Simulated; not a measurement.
Computed with DFT PBE, scalar-relativistic, plane waves, PAW. All cells share a 420 eV cutoff and Γ-centred k meshes spaced at most about 0.3 Å⁻¹ (about 0.25 or finer for metals, 2π included). No spin polarisation in the final relaxations.

Temperature and zero-point effects are left out.

Compare these two cells of MgBe₃S, each relaxed at this level.

A.

```
Mg Be S
1.0
     3.16847    0.00000    0.00000
     0.00000    4.80406    0.00000
     0.00000    0.00000    8.46629
Mg Be S
2 6 2
Direct
  0.00000 0.78906 0.23875
  0.00000 0.21094 0.73875
  0.50000 0.01801 0.98571
  0.50000 0.98199 0.48571
  0.50000 0.23604 0.24317
  0.50000 0.76396 0.74317
  0.00000 0.32595 0.06116
  0.00000 0.67405 0.56116
  0.50000 0.58917 0.97064
  0.50000 0.41083 0.47064
```

B.

```
Mg Be S
1.0
     3.87687    0.00000    0.00000
    -1.93844    3.35747    0.00000
     0.00000    0.00000    6.21163
Mg Be S
1 3 1
Direct
  0.00000 0.00000 0.33967
  0.33903 0.00000 0.98892
  0.00000 0.33903 0.98892
  0.66097 0.66097 0.98892
  0.00000 0.00000 0.72443
```

**Question.** Which would you expect to be lower, and how large is the difference?

**Answer.** B is lower, by 34 meV/atom. A has space group Pmc2_1 (No. 26), 12.9 Å³/atom and no gap on its mesh; B has space group P31m (No. 157), 16.2 Å³/atom and no gap. Counting Be or Mg atoms around S (for each partner element, those within 1.25 times its shortest distance or 1.15 times the sum of covalent radii, where it is the nearest in units of that sum or under 1.3), A has S 8 and B has S 4. The lower one is the more open, so pressure narrows the difference. Even the lower one lies +0.04 eV/atom against the reference forms of the elements (uncorrected), so neither is stable at this level. Both come from invented guesses.

Cells relaxed within their symmetry can be saddle points.

Of two of the runs behind this (PBE cell relaxation; inputs of 5 to 10 atoms), the shorter took 68 s of wall time and the longer 4.4 min, on one thread of Arm Neoverse V2. Launch command: `dft run input.yaml --threads 1 --pin off --max-ram 2560MiB --backend cpu --events-out ev --progress --plain --runs-dir out`. The hosts were shared, so the times are rough. The program was a development build.
